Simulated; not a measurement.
Polymorphs of Ga₅Sb₃As₂

Level of theory: DFT PBE, scalar-relativistic, plane waves, PAW. All cells share a 420 eV cutoff and Γ-centred k meshes spaced at most about 0.3 Å⁻¹ (about 0.25 or finer for metals, 2π included). No spin polarisation.

Energies over the elements count from the elements' standard structures at the same level, with no fitted energy shifts.

These are static total energies at zero pressure. Larger cells and other orderings weren't all tried, so the list isn't exhaustive. The k mesh leaves some 4 meV/atom of noise in the energy of each metallic cell. These runs have no spin–orbit coupling, which can matter for Sb. The zero gap of I-4m2 at 27.4 Å³/atom, R3m may come from the functional, which often closes small gaps. The reference form of As is held partly by dispersion forces, which this level lacks.

Invented guesses were relaxed alike, and ends that match in structure were merged. ΔE counts from the first row. Coordination counts As or Sb atoms around Ga (for each partner element, those within 1.25 times its shortest distance or 1.15 times the sum of covalent radii, where it is the nearest in units of that sum or under 1.3). The ends were matched against large subsets of the Crystallography Open Database and the Materials Project, so a missing match doesn't prove that a structure is unreported.

| # | reached from | type and space group | atoms | Å³/atom | coordination | ΔE (meV/atom) | gap on mesh (eV) | in databases |
| --- | --- | --- | --- | --- | --- | --- | --- | --- |
| 1 | Sb and As ordered on zinc blende sites | I-4m2 (No. 119) | 10 | 27.4 | Ga 4 | 0 | 0.00 | no match |
| 2 | Sb and As ordered on zinc blende sites | I-4m2 (No. 119) | 10 | 27.4 | Ga 4 | 3 | 0.00 | no match |
| 3 | Sb and As ordered on zinc blende sites | R3m (No. 160) | 10 | 27.5 | Ga 4 | 6 | 0.00 | no match |

The first two are tied within the noise. The first: Space group I-4m2 (No. 119), tetragonal, a = 4.266 Å, c = 30.112 Å. Around Ga on a site of symmetry 2mm lie 2 As at 2.54 Å and 2 Sb at 2.66 Å; Ga on a site of symmetry -4m2 has 4 As at 2.54 Å; Ga on a second site of symmetry 2mm is surrounded by 4 Sb at 2.66 Å; Sb on a site of symmetry 2mm is surrounded by 4 Ga at 2.66 Å; As is surrounded by 4 Ga at 2.54 Å; 1 more site not described. Its energy over the elements is −0.22 eV/atom. Whether it is stable depends on the other phases of the system, which aren't compared here. An observed structure of this formula, if there is one, may be missing.

```cif
data_structure
_symmetry_space_group_name_H-M 'P 1'
_symmetry_Int_Tables_number 1
_cell_length_a 15.3554
_cell_length_b 15.3554
_cell_length_c 15.3554
_cell_angle_alpha 164.032
_cell_angle_beta 164.032
_cell_angle_gamma 22.656
_cell_volume 273.95
loop_
_atom_site_label
_atom_site_type_symbol
_atom_site_fract_x
_atom_site_fract_y
_atom_site_fract_z
_atom_site_occupancy
Ga1 Ga 0.90829 0.90829 0.00000 1
Ga2 Ga 0.50000 0.50000 0.00000 1
Ga3 Ga 0.09171 0.09171 0.00000 1
Ga4 Ga 0.69722 0.69722 0.00000 1
Ga5 Ga 0.30279 0.30279 0.00000 1
Sb1 Sb 0.64457 0.14457 0.50000 1
Sb2 Sb 0.25000 0.75000 0.50000 1
Sb3 Sb 0.85543 0.35543 0.50000 1
As1 As 0.45421 0.95421 0.50000 1
As2 As 0.04579 0.54579 0.50000 1
```

The second: Space group I-4m2 (No. 119), tetragonal, a = 4.264 Å, c = 30.159 Å. Ga on a site of symmetry 2mm is surrounded by 2 As at 2.54 Å and 2 Sb at 2.66 Å; around Ga on a second site of symmetry 2mm lie 2 As at 2.54 Å and 2 Sb at 2.66 Å; Sb on a site of symmetry -4m2 has 4 Ga at 2.66 Å; As has 4 Ga at 2.54 Å; 2 more sites not described. Counting As or Sb atoms around Ga, the first and the second both have Ga 4. Shaken at random and relaxed again, row 2 came back. Cells without such a test can be saddle points.
